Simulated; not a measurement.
**Energy ranking of Zn₃Se structures**

Computed with DFT PBE, scalar-relativistic, plane waves, PAW. All cells share a 420 eV cutoff and Γ-centred k meshes spaced at most about 0.3 Å⁻¹ (about 0.25 or finer for metals, 2π included). No spin polarisation.

The zero of energy is the elements' standard structures at the same level; no fitted shifts are applied.

All energies are static (0 K, no zero-point motion). Larger cells and other orderings weren't all tried, so the list isn't exhaustive. The reference form of Se is held partly by dispersion forces, which this level lacks.

Invented guesses were relaxed alike, and ends that match in structure were merged. ΔE counts from the first row. Coordination counts Zn atoms around Se (those within 1.25 times the shortest such distance or 1.15 times the sum of covalent radii; a plus sign parts nearer from farther groups; the shortest distance is added where it is long for a bond). The ends were matched against large subsets of the Crystallography Open Database and the Materials Project, so a missing match doesn't prove that a structure is unreported.

| # | reached from | type and space group | atoms | Å³/atom | coordination | ΔE (meV/atom) | gap on mesh (eV) | in databases |
| --- | --- | --- | --- | --- | --- | --- | --- | --- |
| 1 | AgTe3 type (Im-3m) | Im-3m (No. 229) | 4 | 19.9 | Se 6 | 0 | 0.00 | no match |
| 2 | Cu3Pd type (P4/mmm), changed on relaxing | Pm-3m (No. 221) | 4 | 17.8 | Se 12 from 2.9 Å | 10 | 0.00 | no match |
| 3 | A15 type (Pm-3n) | Pm-3n (No. 223) | 8 | 18.4 | Se 12 from 3.0 Å | 74 | 0.00 | no match |
| 4 | Na3As type (P6_3/mmc) | Na3As, P6_3/mmc (No. 194) | 8 | 20.4 | Se 2+3+6 | 153 | 0.00 | no match |
| 5 | anti-ReO3 type (Pm-3m) | anti-ReO3, Pm-3m (No. 221) | 4 | 39.8 | Se 6 | 467 | 0.00 | no match |

The lowest: Space group Im-3m (No. 229), cubic, a = 5.418 Å. Zn is surrounded by 2 Se at 2.71 Å and 4 Zn at 2.71 Å; around Se lie 6 Zn at 2.71 Å. Its energy over the elements is +0.13 eV/atom. It can't be a ground state, since the elements alone are lower. An observed structure of this formula, if there is one, may be missing.

```cif
data_structure
_symmetry_space_group_name_H-M 'Im-3m'
_symmetry_Int_Tables_number 229
_cell_length_a 5.4182
_cell_length_b 5.4182
_cell_length_c 5.4182
_cell_angle_alpha 90.000
_cell_angle_beta 90.000
_cell_angle_gamma 90.000
_cell_volume 159.07
loop_
_atom_site_label
_atom_site_type_symbol
_atom_site_symmetry_multiplicity
_atom_site_Wyckoff_symbol
_atom_site_fract_x
_atom_site_fract_y
_atom_site_fract_z
_atom_site_occupancy
Zn1 Zn 6 b 0.00000 0.00000 0.50000 1
Se1 Se 2 a 0.00000 0.00000 0.00000 1
```

The second: Space group Pm-3m (No. 221), cubic, a = 4.145 Å. Zn has 4 Se at 2.93 Å and 8 Zn at 2.93 Å; around Se lie 12 Zn at 2.93 Å. Counting Zn atoms around Se, the first has Se 6 and the second has Se 12 from 2.9 Å. Cells relaxed within their symmetry can be saddle points. Some structure types and database cells were kept out of the candidates from the start, so a known form may be missing.
